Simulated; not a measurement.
# Structure relaxation of P2Pd

Theory: DFT PBE, scalar-relativistic, plane waves, PAW. Cutoff 420 eV, Γ-centred k mesh, Gaussian smearing, no spin polarisation in the final step.

P2Pd was placed on the beta-cristobalite structure type (Fd-3m, No. 227), with Pd in place of Si, P in place of O, at a guessed volume.

```
CELL_PARAMETERS angstrom
0.00000 3.88541 3.88541
3.88541 0.00000 3.88541
3.88541 3.88541 0.00000
ATOMIC_POSITIONS crystal
P 0.62500 0.62500 0.62500
P 0.12500 0.62500 0.62500
P 0.62500 0.62500 0.12500
P 0.62500 0.12500 0.62500
Pd 0.50000 0.50000 0.50000
Pd 0.75000 0.75000 0.75000
```

Cell and atoms relax at zero pressure; the relaxation can't lower the symmetry of the start. After a coarse first stage the cell is made exact in the group found at 0.06 Å.

Formation energies are uncorrected and refer to the elements' standard structures at the same level.

(1) Which crystal results?

(2) What are its volume, energy, density and gap?

Answers

(1) It keeps Fd-3m (No. 227). The result has the beta-cristobalite structure. Conventional cell: a = 10.382 Å. P has 2 Pd at 2.25 Å; Pd has 4 P at 2.25 Å.

```xyz
6
Lattice="0.0000 5.1912 5.1912 5.1912 0.0000 5.1912 5.1912 5.1912 0.0000" Properties=species:S:1:pos:R:3 pbc="T T T"
P     6.4890    6.4890    6.4890
P     6.4890    3.8934    3.8934
P     3.8934    3.8934    6.4890
P     3.8934    6.4890    3.8934
Pd    5.1912    5.1912    5.1912
Pd    7.7869    7.7869    7.7869
```

(2) The volume per atom is 46.63 Å³, the density is 2.00 g/cm³ and the energy over the elements is 1.04 eV/atom. The gap on the 6×6×6 mesh is 0 eV (a metal).

The final run used a 6×6×6 mesh on its 6-atom cell and 0.10 eV smearing. The k mesh leaves about 4 meV/atom of noise in metals. A later test with randomly moved atoms lowered the energy by 1180 meV/atom on a coarse mesh, so it isn't stable against such moves and is likely a saddle point held by symmetry.

Cost: 6 runs of about 21 core-minutes in all, on Intel Xeon 6975P-C (Granite Rapids) (shared hosts).